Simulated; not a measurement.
# MnAs: the change of pressure and energy less free atoms with volume scale

Periodic Kohn-Sham DFT of a crystal at fixed atoms, scaled to volume_scale times the given cell; pressure positive in compression, energy less spherical unpolarised free atoms, largest_vzz the field gradient of largest size among the nuclei. The results are calculated, by an electronic-structure code.

The cell before it is scaled or strained (space group Fm-3m, No. 225):
```
CELL_PARAMETERS angstrom
0.00000 2.58300 2.58300
2.58300 0.00000 2.58300
2.58300 2.58300 0.00000
ATOMIC_POSITIONS crystal
Mn 0.00000 0.00000 0.00000
As 0.50000 0.50000 0.50000
```

Settings of every row: method all-electron LAPW; functional PBE; relativity scalar; k mesh 12x12x12; filling fermi-dirac; smearing width 0.08 eV; basis error target 1 meV/atom; nucleus gaussian.

Atom:
```
element  start moment (bohr magneton)
     Mn                             4
     As                             0
```

Limits: the cell comes from a prototype or a list of computed structures and needn't be the stable phase; with one magnetic atom in the cell only parallel moments are possible.

```
row  volume scale  V (Å³/atom)  pressure (GPa)  energy less free atoms (eV/atom)  cell moment (bohr magneton)
  1          0.95       16.372           4.186                           -7.1052                        3.547
  2         0.975       16.803               ?                                 ?                            ?
  3             1       17.233           0.021                           -7.1162                        3.689
  4         1.025       17.664          -1.747                           -7.1138                        3.743
  5          1.05       18.095          -3.326                           -7.1069                        3.789
```

Question: what pressure and energy less free atoms should row 2 give?

Worked fit of pressure. Take u = (V_r/V)^(2/3) − 1 with V_r = 17.449 Å³ an atom, which is twice the finite (Eulerian) strain; such expansions in the strain, on which the Birch-Murnaghan equation of state is built, carry the rest volume and the bulk modulus. The shown rows have u = 0.04339, 0.00834, -0.00813, -0.02394. Least squares give pressure = −0.8894 + 107.193 × u + 225.43 × u² GPa; a straight line predicts inner rows, each left out in turn, worse (root mean square 0.16 against 0.0021 GPa). The rows lie off it by 0.000, 0.001, -0.001, 0.000. The pressure vanishes at u = 0.0082, or V = 17.24 Å³ an atom, and there the bulk modulus at fixed shape and fractions is B = −V dP/dV = (2/3)(1 + u) dP/du = 74.5 GPa. The withheld row has u = 0.02547, so the fit gives −0.8894 + 107.193 × (0.02547) + 225.43 × (0.02547)² = 1.987 GPa.

The calculation gave 1.998 GPa. The fit lies 0.011 GPa (0.15 % of the column's range) below it; its largest miss of a shown row is 0.001 GPa.

Worked fit of energy less free atoms. Take u = (V_r/V)^(2/3) − 1 with V_r = 17.449 Å³ an atom, which is twice the finite (Eulerian) strain; such expansions in the strain, on which the Birch-Murnaghan equation of state is built, carry the rest volume and the bulk modulus. The shown rows have u = 0.04339, 0.00834, -0.00813, -0.02394. Least squares give energy less free atoms = −7.11559 − 0.1487 × u + 8.945 × u² eV/atom; a straight line predicts inner rows, each left out in turn, worse (root mean square 0.0062 against 2.1e-05 eV/atom). All shown rows lie on it to the printed digit. Its lowest point lies at u = 0.0083, or V = 17.23 Å³ an atom, and the curvature there gives the bulk modulus at fixed shape and fractions, B = (4/9)(1 + u)² E″(u)/V = 75.2 GPa. The withheld row has u = 0.02547, so the fit gives −7.11559 − 0.1487 × (0.02547) + 8.945 × (0.02547)² = -7.1136 eV/atom.

The calculation gave -7.1135 eV/atom. The fit lies 0.0001 eV/atom (0.91 % of the column's range) below it, one unit of the last digit.

The other values of row 2: cell moment 3.624 bohr magneton.

Run times: 5 timed runs behind this (inputs of 2 atoms) took 31 to 43 s of wall time each (median 34 s), on one thread (processor not recorded). Launch command: `dft run input.yaml --threads 1 --pin off --max-ram 3072MiB --backend cpu --events-out ev --progress --plain --runs-dir out`. The program was a development build.
